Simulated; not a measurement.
**Lattice dynamics at Γ of SrCaF4 (fluorite sites, P4/mmm)**

Perturbation theory with PBEsol on the PBEsol cell, ground state and force constants on a 6×6×4 mesh. (Calculated; spin-unpolarised; the phase may be known or hypothetical.)

The symmetry is P4/mmm (No. 123, tetragonal); conventional cell a = 3.947 Å, c = 5.618 Å, 14.59 Å³ an atom. Sr is surrounded by 8 F at 2.46 Å; F is surrounded by 2 Ca at 2.38 Å and 2 Sr at 2.46 Å; Ca is surrounded by 8 F at 2.38 Å.

```xyz
6
Lattice="3.9469 0.0000 0.0000 0.0000 3.9469 0.0000 0.0000 0.0000 5.6176" Properties=species:S:1:pos:R:3 pbc="T T T"
Sr    0.0000    0.0000    0.0000
F     0.0000    1.9735    4.1459
F     0.0000    1.9735    1.4717
Ca    1.9735    1.9735    2.8088
F     1.9735    0.0000    1.4717
F     1.9735    0.0000    4.1459
```

Optical modes without the longitudinal term:
```json
{"ω (cm⁻¹)": "145", "degeneracy": "1", "IR intensity, summed over the level ((D/Å)²/amu)": "0.00"}
{"ω (cm⁻¹)": "152", "degeneracy": "2", "IR intensity, summed over the level ((D/Å)²/amu)": "0.00"}
{"ω (cm⁻¹)": "172", "degeneracy": "2", "IR intensity, summed over the level ((D/Å)²/amu)": "0.00"}
{"ω (cm⁻¹)": "217", "degeneracy": "2", "IR intensity, summed over the level ((D/Å)²/amu)": "22.28"}
{"ω (cm⁻¹)": "222", "degeneracy": "1", "IR intensity, summed over the level ((D/Å)²/amu)": "9.46"}
{"ω (cm⁻¹)": "269", "degeneracy": "1", "IR intensity, summed over the level ((D/Å)²/amu)": "2.43"}
{"ω (cm⁻¹)": "302", "degeneracy": "2", "IR intensity, summed over the level ((D/Å)²/amu)": "0.00"}
{"ω (cm⁻¹)": "303", "degeneracy": "1", "IR intensity, summed over the level ((D/Å)²/amu)": "0.00"}
{"ω (cm⁻¹)": "306", "degeneracy": "2", "IR intensity, summed over the level ((D/Å)²/amu)": "1.33"}
{"ω (cm⁻¹)": "371", "degeneracy": "1", "IR intensity, summed over the level ((D/Å)²/amu)": "0.00"}
```

All optical modes at Γ are real, from 145 to 371 cm⁻¹ without the longitudinal term; this says nothing of other wave vectors. With the long-range field the highest mode reaches 424 cm⁻¹. Of the real levels 4 are infrared active, the strongest at 217 cm⁻¹.

The clamped-ion dielectric constant comes out as 2.31 along all three axes, to this precision. With the ions relaxed, ε⁰ is 8.3 along x and y, 7.8 along z. Born charges, averaged over directions: Sr +2.42, F -1.20, Ca +2.39 e. The program notes that the ground state's band table doesn't vouch for all the bands that the response reads.

For comparison, on the r2SCAN cell the mean ε∞ is 2.18 with r2SCAN (ground state on 6×6×4; least gap 7.60 eV).

Run times: 7 timed runs behind this needed 3.9 to 39 s of wall time each (median 14 s), on 2 threads of AMD EPYC 7R13 (Zen 3), plus one NVIDIA H100 GPU for 2 of the runs. Of these: PBE band structure (6 atoms), 3.9 s on 2 threads; r2SCAN single point (6 atoms), 5.2 s on 2 threads; PBE relaxation (6 atoms), 12 s on 2 threads; PBEsol relaxation (6 atoms), 14 s on 2 threads; r2SCAN relaxation (6 atoms), 19 s on 2 threads; PBEsol phonon run, 39 s on one NVIDIA H100 GPU, with 2 threads. This isn't a like-for-like benchmark. The hosts were shared, so the times are rough. The program was a development build.
